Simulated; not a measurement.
The system is TiTe.

```
Ti Te
1.0
     0.00000    3.31060    3.31060
     3.31060    0.00000    3.31060
     3.31060    3.31060    0.00000
Ti Te
1 1
Direct
  0.00000 0.00000 0.00000
  0.25000 0.25000 0.25000
```

The cell comes from a database or a generator and needn't be the stable form of this composition.

* Program: an electronic-structure code
* Task: single point
* Functional: PBE
* Potentials or basis: built-in PAW
* Cutoff: 420 eV (not typed: the program's choice for these potentials)
* k mesh: 7 × 7 × 7
* Occupations: fermi-dirac, width 0.05 eV
* Spin: no spin polarisation

On this cell: pressure -6.2 GPa; largest force zero by symmetry; band gap on the k mesh none (metal or under the smearing width).

The same run follows on a disturbed copy (atoms moved at random, drawn with an rms of 0.05 Å):

```
CELL_PARAMETERS angstrom
0.00000 3.31060 3.31060
3.31060 0.00000 3.31060
3.31060 3.31060 0.00000
ATOMIC_POSITIONS crystal
Ti 0.00225 0.99972 0.00133
Te 0.24334 0.24274 0.26456
```

Question: What changes?

Answer: The energy (extrapolated to zero smearing) moves by +3.2 meV/atom; pressure -6.2 GPa; largest force 0.224 eV/Å; band gap on the k mesh none (metal or under the smearing width).

Forces in eV/Å, atoms in the order of the input:
```
Ti   0.085  0.066 -0.196
Te  -0.085 -0.066  0.196
```

Stress tensor (GPa, compression positive):
```
-6.18  0.55 -0.18
 0.55 -6.18 -0.23
-0.18 -0.23 -6.21
```

Of two timed runs behind this (PBE single point; inputs of 2 atoms), the shorter took 2.4 s of wall time and the longer 13 s, on one thread of Intel Xeon at 2.3 GHz. Launch command: `dft run input.yaml --threads 1 --pin off --max-ram 3584MiB --backend cpu --events-out ev --progress --plain --runs-dir out`. The hosts were shared with other jobs. The program was a development build.
